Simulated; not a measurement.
A set of 12 reactions (ligand exchange), with CCSD(T)/CBS values in kJ/mol:

| reaction | ΔE |
| --- | --- |
| `F[SiH]([SiH3])O[SiH3]` + H–F → `F[SiH](F)O[SiH3]` + SiH₄ | -174.7 |
| `O[BH][GaH][GeH3]` + `[OH][GeH2][F]` → `[F][GeH2][O][GeH3]` + `O[BH][GaH2]` | 12.1 |
| `CB(F)[SiH2]O` + `[SiH3]S` → `O[SiH2]S[SiH3]` + `CBF` | -112.8 |
| `[CH3][Al]([F])[CH2][SiH3]` + `O[SiH2][NH][AlH2]` → `[AlH2][NH][SiH2]O[SiH3]` + `[CH3][Al]([CH3])[F]` | -95.0 |
| `B[NH][AlH2]` + `N=C(O)[SiH3]` → `B/N=C(/O)[SiH3]` + `[NH2][AlH2]` | 19.5 |
| `B[NH][AlH2]` + `N[Si]1(Cl)CO1` → `[AlH2][NH][Si]1(Cl)CO1` + `BN` | -25.4 |
| `Cl[CH](Cl)[InH2]` + `C[NH][GeH3]` → `C[N]([GeH3])[InH2]` + `ClCCl` | -53.2 |
| `F[SiH](F)S[SiH3]` + `CC(=O)O` → `CC(=O)O[SiH](F)F` + `[SiH3]S` | -32.9 |
| `COB(S)OC` + H–F → `COB(F)OC` + H₂S | -73.1 |
| `[CH3][GeH]([NH2])[SH]` + H–F → `[CH3][GeH]([F])[SH]` + NH₃ | -59.5 |
| `[F][Nb](=[S])([Cl])[Cl]` + NH₃ → `[NH2][Nb]([F])(=[S])[Cl]` + HCl | 54.5 |
| `O[SiH](O)O[SiH](O)F` + `S[SiH2]Cl` → `O[SiH](O)S[SiH2]Cl` + `O[SiH](O)F` | 64.7 |

Gas-phase electronic energies from the program, PBE0-D4/def2-TZVP geometries. CCSD(T)/CBS adds triple-zeta CCSD(T) − MP2 to the extrapolated MP2 energy (def2 sets, frozen cores). This one scheme is used for every species. Functionals use def2-TZVPP. B3LYP here is the variant with VWN-RPA as its local correlation; programs differ in this. Elements past krypton have def2 core potentials. For Ga, Ge, In, Nb outer-core shells are correlated without core-valence functions, which leaves a few kJ/mol of doubt a bond. Scalar relativity is left out up to krypton. One conformer a species, not always the lowest.

Give the mean, mean absolute and largest difference (level minus CCSD(T)/CBS, kJ/mol) for: PBE-D4, PBE0-D4, ωB97X-V, B2PLYP, r2SCAN, B3LYP, HF/def2-TZVPP, MP2/def2-TZVPP, CCSD/def2-TZVPP, CCSD(T)/def2-TZVPP, HF/def2-QZVPP, SCS-MP2/def2-QZVPP, MP2/CBS(def2), CCSD/CBS(def2). (Estimate.)

The program gave:
```tsv
level	mean	mean absolute	largest
PBE-D4	4.3	11.3	24.3
PBE0-D4	3.3	7.2	16.2
ωB97X-V	-1.2	3.8	-10.7
B2PLYP	-3.0	5.5	-11.6
r2SCAN	-1.2	5.3	-13.7
B3LYP	-2.8	7.7	-18.4
HF/def2-TZVPP	-8.6	16.6	-35.8
MP2/def2-TZVPP	-1.2	4.0	9.5
CCSD/def2-TZVPP	-1.9	4.8	-10.4
CCSD(T)/def2-TZVPP	-1.0	2.6	-4.7
HF/def2-QZVPP	-9.4	17.9	-37.6
SCS-MP2/def2-QZVPP	-3.0	5.0	-12.4
MP2/CBS(def2)	-0.2	5.0	-12.5
CCSD/CBS(def2)	-0.9	2.6	-5.8
```

The largest T1 diagnostic in the set is 0.023, for `[NH2][Nb]([F])(=[S])[Cl]` (customary mark 0.02).

CCSD(T)/CBS is a level of theory with its own doubt, and the functionals carry their triple-zeta basis error, so these figures describe this set and don't rank the functionals.

Wall times of runs on species here (2 to 13 atoms): PBE-D4/def2-TZVPP single point (43 runs), 0.2 to 9.5 s each on 2 to 4 threads, plus one NVIDIA H100 GPU for 4 of the runs; wB97X-V/def2-TZVPP single point (43 runs), 0.4 to 27 s each on 2 to 4 threads, plus one NVIDIA H100 GPU for 4 of the runs; PBE0-D4/def2-TZVP relaxation (43 runs), 0.6 s to 5.7 min each on 2 to 4 threads, plus one NVIDIA H100 GPU for 5 of the runs; PBE0-D4/def2-TZVP vibrational analysis (33 runs), 1.2 s to 3.6 min each on 2 to 4 threads, plus one NVIDIA H100 GPU for 3 of the runs. They ran on various AMD EPYC, Arm Neoverse and Intel Xeon processors (where recorded). Some hosts and some GPUs were shared with other jobs. The program was a development build.
